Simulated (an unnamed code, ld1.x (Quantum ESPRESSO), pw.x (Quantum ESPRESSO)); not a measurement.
osmium (Os): does the TM potential hold in the solid?

- Element: osmium
- Generator: ld1.x (Quantum ESPRESSO) 7.5
- Type: norm-conserving Troullier–Martins (Kleinman–Bylander form)
- Functional: PBE
- Relativity: scalar-relativistic
- Frozen core: [Xe] 4f14
- Valence charge: 8
- Reference configuration: 5d6 6s2 6p0
- Partial waves: 6p (bound, empty): rc 3.40 bohr; 5d (bound): rc 2.05 bohr; 6s (bound): rc 2.00 bohr
- Local potential: the s channel
- Core correction: none

Crystal test: fcc Os in pw.x 7.5, no spin, 15³ k-points, Fermi–Dirac smearing 0.01 Ry, cutoffs 70/280 Ry. The reference is all-electron LAPW (unnamed code) with the same functional, mesh and smearing; V0 and B0 come from Birch–Murnaghan fits to the pressures at five volumes. Errors are pseudo minus all-electron; Δ is the rms difference of the E(V) curves that follow from these fits, minima aligned, over ±6 % about the mean V0. Mesh and smearing are coarse, so the numbers serve the comparison and aren't converged zero-temperature values; the lattice is a test structure that the element need not adopt.

| V (Å³/atom) | P all-electron (GPa) | P pseudo (GPa) |
| --- | --- | --- |
| 13.607 | 22.98 | 39.46 |
| 13.965 | 10.88 | 25.81 |
| 14.323 | 0.41 | 13.96 |
| 14.681 | -8.65 | 3.65 |
| 15.039 | -16.48 | -5.29 |

All-electron: a0 = 3.856 Å (V0 = 14.34 Å³/atom), B0 = 387.2 GPa.

Pseudopotential: mean pressure error (GPa): +13.69; a0 (Å): 3.899; a0 error (%): +1.11; B0 error (%): -2.9; Δ (meV/atom): 40.5. The largest radius (3.40 bohr) exceeds half the bond length (2.58 bohr), so the spheres overlap, which is one possible source of error among others. This is a poor potential for the solid.

Task: At the middle volume, how do free energy and pressure move when the wave cutoff is lowered (ecutrho kept at four times it)?

Result:

```tsv
cutoff (Ry)	shift of F (meV/atom)	shift of P (GPa)
32	+213.5	-16.69
42	+14.1	-0.30
56	+6.8	-0.26
```

The run at the middle volume (120 k-points, 7 iterations) took about 12 s on one core of a shared host (Intel(R) Xeon(R) Platinum 8488C, 96 threads, 744 GiB, load 24).
